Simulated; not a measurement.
**Structure relaxation of KOs2**

Theory: DFT PBE, scalar-relativistic, plane waves, PAW. Cutoff 420 eV, Γ-centred k mesh, Gaussian smearing, no spin polarisation in the final step.

The start puts KOs2 on the beta-cristobalite structure type (Fd-3m, No. 227), with K in place of Si, Os in place of O, at a guessed volume.

```yaml
crystal:
  lattice:
    - [0.00000, 4.40099, 4.40099]
    - [4.40099, 0.00000, 4.40099]
    - [4.40099, 4.40099, 0.00000]
  atoms:
    - { symbol: K, position: [0.50000, 0.50000, 0.50000] }
    - { symbol: K, position: [0.75000, 0.75000, 0.75000] }
    - { symbol: Os, position: [0.62500, 0.62500, 0.62500] }
    - { symbol: Os, position: [0.12500, 0.62500, 0.62500] }
    - { symbol: Os, position: [0.62500, 0.62500, 0.12500] }
    - { symbol: Os, position: [0.62500, 0.12500, 0.62500] }
```

Cell and atoms relax at zero pressure; the relaxation can't lower the symmetry of the start. After a coarse first stage the cell is made exact in the group found at 0.06 Å.

The zero of energy is the elements' standard structures at the same level; no fitted shifts are applied.

Problem. Describe the relaxed structure.

Solution. It keeps Fd-3m (No. 227). The result has the beta-cristobalite structure. Conventional cell: a = 15.708 Å. K is coordinated by 4 Os at 3.40 Å; Os has 2 K at 3.40 Å.

```
K Os
1.0
     0.00000    7.85396    7.85396
     7.85396    0.00000    7.85396
     7.85396    7.85396    0.00000
K Os
2 4
Direct
  0.50000 0.50000 0.50000
  0.75000 0.75000 0.75000
  0.62500 0.62500 0.62500
  0.12500 0.62500 0.62500
  0.62500 0.62500 0.12500
  0.62500 0.12500 0.62500
```

Problem. What are its volume, energy, density and gap?

Solution. The volume per atom is 161.49 Å³, the density is 1.44 g/cm³ and the energy over the elements is 6.14 eV/atom. The gap on the 4×4×4 mesh is 0 eV (a metal).

The final run used a 4×4×4 mesh on its 6-atom cell and 0.10 eV smearing. For metals, differences of a few meV/atom aren't resolved. Spin–orbit coupling is left out. A structure relaxed within its symmetry needn't be a true minimum.

Cost: 4 runs of about 5.1 core-minutes in all, on Intel Xeon 6975P-C (Granite Rapids) (shared hosts).